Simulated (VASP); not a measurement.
EuS:

```xyz
2
Lattice="3.5760 0.0000 0.0000 0.0000 3.5760 0.0000 0.0000 0.0000 3.5760" Properties=species:S:1:pos:R:3 pbc="T T T"
Eu    1.7880    1.7880    1.7880
S     0.0000    0.0000    0.0000
```

The cell was built by a generator and needn't be a form met in nature.

- Program: VASP 6.6.1
- Task: relaxation of cell and atoms
- Functional: PBEsol
- Potentials or basis: VASP PAW PBE potentials, release 64 (Eu, S)
- Cutoff: 600 eV
- k mesh: 8 × 8 × 8
- Occupations: gaussian, width 0.05 eV
- Spin: collinear spin, ferromagnetic start
- Starting moments: [7.0, 0.0] μB

At the start: pressure -3.9 GPa; volume 22.86 Å³/atom.

**Question.** How do energy, volume and symmetry change on relaxing?

**Answer.** Over 3 steps the energy falls by 20.0 meV/atom and the volume is 21.31 Å³/atom (-6.8 %); space group Pm-3m (No. 221, to 0.05 Å); moment 6.98 μB per cell.

Step by step:
| step | energy change (eV) | largest force (eV/Å) | pressure (GPa) | volume (Å³) |
| --- | --- | --- | --- | --- |
| 1 | 0.0000 | 0.0000 | -3.91 | 45.73 |
| 2 | -0.0389 | 0.0000 | 0.74 | 42.14 |
| 3 | -0.0400 | 0.0000 | 0.02 | 42.62 |

Final structure:
```
Eu S
1.0
     3.49296    0.00000    0.00000
     0.00000    3.49296    0.00000
     0.00000    0.00000    3.49296
Eu S
1 1
Direct
  0.50000 0.50000 0.50000
  0.00000 0.00000 0.00000
```

Caveat: the PAW data sets were made with another functional, which shifts forces and pressure a little; a cell with one magnetic atom can't hold antiferromagnetic order, which such compounds often take; without U or exact exchange the f levels are misplaced, which can close gaps and shift moments and volumes.

Cost: the PBEsol cell relaxation behind this (2 atoms in its input) took 2.9 min of wall time on one MPI rank of Intel Xeon 6975P-C (Granite Rapids). Launch command: `mpirun -np 1 vasp_std > vasp.out`. The host was shared with other jobs, which can slow a run.
